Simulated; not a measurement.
**NiS (partly substituted structure): how the settings move a single-point run**

How sensitive is a single-point run of NiS (partly substituted structure) to its settings? A reference run comes first, then four runs with altered input.

Computed with an electronic-structure code (reference: DFT PBE, plane waves, PAW, scalar-relativistic, collinear spin, unless a step's input says otherwise).

### Step 1. The system as given

The structure is triclinic, space group P1 (No. 1). The conventional cell has a = 3.483 Å, b = 3.490 Å, c = 5.075 Å, α = 89.74°, β = 89.56°, γ = 60.32°. Ni (site symmetry 1) is surrounded by 6 S at 2.23 to 2.44 Å and 2 Ni at 2.53 to 2.55 Å. Ni (site symmetry 1) has 6 S at 2.32 to 2.51 Å and 2 Ni at 2.53 to 2.55 Å as nearest neighbours. Around S (site symmetry 1) lie 6 Ni at 2.23 to 2.51 Å. S (site symmetry 1) is surrounded by 6 Ni at 2.31 to 2.45 Å.

Coordinates:

```cif
data_structure
_symmetry_space_group_name_H-M 'P1'
_symmetry_Int_Tables_number 1
_cell_length_a 3.4831
_cell_length_b 3.4897
_cell_length_c 5.0754
_cell_angle_alpha 89.738
_cell_angle_beta 89.562
_cell_angle_gamma 60.322
_cell_volume 53.60
loop_
_atom_site_label
_atom_site_type_symbol
_atom_site_symmetry_multiplicity
_atom_site_Wyckoff_symbol
_atom_site_fract_x
_atom_site_fract_y
_atom_site_fract_z
_atom_site_occupancy
Ni1 Ni 1 a 0.01998 0.98376 0.99977 1
Ni2 Ni 1 a 0.98999 0.99017 0.49809 1
S1 S 1 a 0.32493 0.35599 0.22843 1
S2 S 1 a 0.66407 0.67569 0.75358 1
```

### Step 2. Reference

File input.yaml:

```yaml
crystal:
  lattice:
    - [1.734701, 3.027996, -0.00797]
    - [-1.748367, 3.035887, 0.005328]
    - [-0.019464, -0.002233, 5.075322]
  atoms:
    - { symbol: Ni, position: [0.996261, 0.01998, 0.999772] }
    - { symbol: Ni, position: [0.01984, 0.989987, 0.498091] }
    - { symbol: S, position: [0.319082, 0.324928, 0.228434] }
    - { symbol: S, position: [0.66024, 0.664066, 0.753585] }
kpoints:
  mp_grid: { grid: [6, 6, 4], shift: [0.5, 0.5, 0.5] }
magnetization:
  spin_polarized: true
scf:
  occupations: { method: fermi_dirac }
hamiltonian:
  pseudopotentials: { kind: paw }
  xc: pbe
basis:
  ecutwfc: 420
output:
  forces: true
  stress: true
  eigenvalues: true
```

Launch:

```console
> dft run input.yaml --threads 1 --pin off --max-ram 2560MiB --backend cpu --events-out ev --progress --plain --runs-dir out
```

Output, shortened:

```text
Warning: RAYON_NUM_THREADS=1 ignored (pool sized by the plan → 1); use --threads N
band count auto-derived: 30 (N_el = 48.0; filled up to band 24; 29 by the electrons, moments and atoms)
[...]
Pseudopotentials: kind: paw
Pseudopotential: Ni, paw, valence charge 18, recommended cutoff 420 eV (normal), Ni.paw
Pseudopotential: S, paw, valence charge 6, recommended cutoff 420 eV (normal), S.paw
Functional definition: PBE
[...]
Crystal: 4 atoms, lattice volume = 53.597 Å³
Basis set: ecut = 420 eV, 1041 PW (Γ), exchange–correlation on 48×48×72 points (8 copies of the dense FFT grid, shifted against one another)
Bands: 30, of which v1, the nominal top of the filled ones, is band 24 counted from 1 (23 counted from 0)
[...]
Free energy (F): -13484.604332 eV
[...]
E sigma→0 (E₀):  -13484.550070 eV
Entropy (-TS):   -0.108524 eV (-27.131 meV/atom)
Fermi energy:    13.174359 eV
[...]
--- Forces (eV/Å), atoms counted from 1 ---
  atom   1  Ni     0.04447364    -0.44282689    -0.24569471
  atom   2  Ni    -0.05679944    -0.16169742    -0.02580563
  atom   3  S      0.00885944     0.49245293     0.72939349
  atom   4  S      0.00346542     0.11208858    -0.45788791
[...]
--- Stress (GPa, compression-positive) ---
       -0.399984       0.236317       0.503324
        0.236317       0.161113       0.905882
        0.503323       0.905881       3.332870
  P = ⅓ Tr σ = 1.0313 GPa (10.313 kbar)
--- Band table (eV; the first three rows and the last of 144) ---
[...]
```

Wall time 21 s (1 thread of AMD EPYC 9R45 (Zen 5), shared host); peak memory 0.48 GiB.

### Step 3. Changing settings: lower_state_search off

Edit input.yaml of step 2 so:

```diff
@@ -16,2 +16,3 @@
   occupations: { method: fermi_dirac }
+  lower_state_search: "off"
 hamiltonian:
@@ -25 +26,5 @@
   eigenvalues: true
+  write_density: true
+  write_potential: true
+  elf: true
+  volumetric_format: npy
```

Launch:

```console
> dft run input.yaml --threads 1 --pin off --max-ram 2560MiB --backend cpu --events-out ev --progress --plain --runs-dir out
```

Output, shortened:

```text
Warning: RAYON_NUM_THREADS=1 ignored (pool sized by the plan → 1); use --threads N
band count auto-derived: 30 (N_el = 48.0; filled up to band 24; 29 by the electrons, moments and atoms)
[...]
Pseudopotentials: kind: paw
Pseudopotential: Ni, paw, valence charge 18, recommended cutoff 420 eV (normal), Ni.paw
Pseudopotential: S, paw, valence charge 6, recommended cutoff 420 eV (normal), S.paw
Functional definition: PBE
[...]
Crystal: 4 atoms, lattice volume = 53.597 Å³
[...]
--- Forces (eV/Å), atoms counted from 1 ---
  atom   1  Ni     0.04447321    -0.44282666    -0.24569483
  atom   2  Ni    -0.05679886    -0.16169702    -0.02580505
  atom   3  S      0.00885942     0.49245280     0.72939331
  atom   4  S      0.00346542     0.11208851    -0.45788775
[...]
--- Stress (GPa, compression-positive) ---
       -0.399986       0.236318       0.503324
        0.236318       0.161110       0.905886
        0.503323       0.905885       3.332864
  P = ⅓ Tr σ = 1.0313 GPa (10.313 kbar)
--- Band table (eV; the first three rows and the last of 144) ---
[...]
```

Wall time 23 s (1 thread of AMD EPYC 9R45 (Zen 5), shared host); peak memory 0.47 GiB.

The changed input (search for lower states) leaves the energy the same to the digits printed.

### Step 4. Changed: mixing.algorithm anderson, mixing.beta 0.3, n_extra_bands 4

Edit input.yaml of step 2 so:

```diff
@@ -16,2 +16,4 @@
   occupations: { method: fermi_dirac }
+  mixing: { algorithm: anderson, beta: 0.3 }
+  n_extra_bands: 4
 hamiltonian:
@@ -25 +27,5 @@
   eigenvalues: true
+  write_density: true
+  write_potential: true
+  elf: true
+  volumetric_format: npy
```

Launch:

```console
> dft run input.yaml --threads 1 --pin off --max-ram 2560MiB --backend cpu --events-out ev --progress --plain --runs-dir out
```

Output, shortened:

```text
Warning: RAYON_NUM_THREADS=1 ignored (pool sized by the plan → 1); use --threads N
scf.n_extra_bands = 4 over 24 filled bands (N_el = 48.0): the run solves 28 bands
[...]
Pseudopotentials: kind: paw
Pseudopotential: Ni, paw, valence charge 18, recommended cutoff 420 eV (normal), Ni.paw
Pseudopotential: S, paw, valence charge 6, recommended cutoff 420 eV (normal), S.paw
Functional definition: PBE
[...]
Crystal: 4 atoms, lattice volume = 53.597 Å³
[...]
--- Forces (eV/Å), atoms counted from 1 ---
  atom   1  Ni     0.04448922    -0.44285190    -0.24571361
  atom   2  Ni    -0.05681645    -0.16170855    -0.02580737
  atom   3  S      0.00886043     0.49246167     0.72937346
  atom   4  S      0.00346412     0.11209106    -0.45786218
[...]
--- Stress (GPa, compression-positive) ---
       -0.399037       0.236306       0.503320
        0.236306       0.162134       0.905876
        0.503320       0.905875       3.333229
  P = ⅓ Tr σ = 1.0321 GPa (10.321 kbar)
--- Band table (eV; the first three rows and the last of 144) ---
[...]
```

Run time: 19 s. Hardware: 1 thread of AMD EPYC 9R45 (Zen 5), shared host; peak memory 0.47 GiB.

With the changed mixing and band count the energy agrees within 0.5 meV/atom.

(Continued in part 2 of 3.)
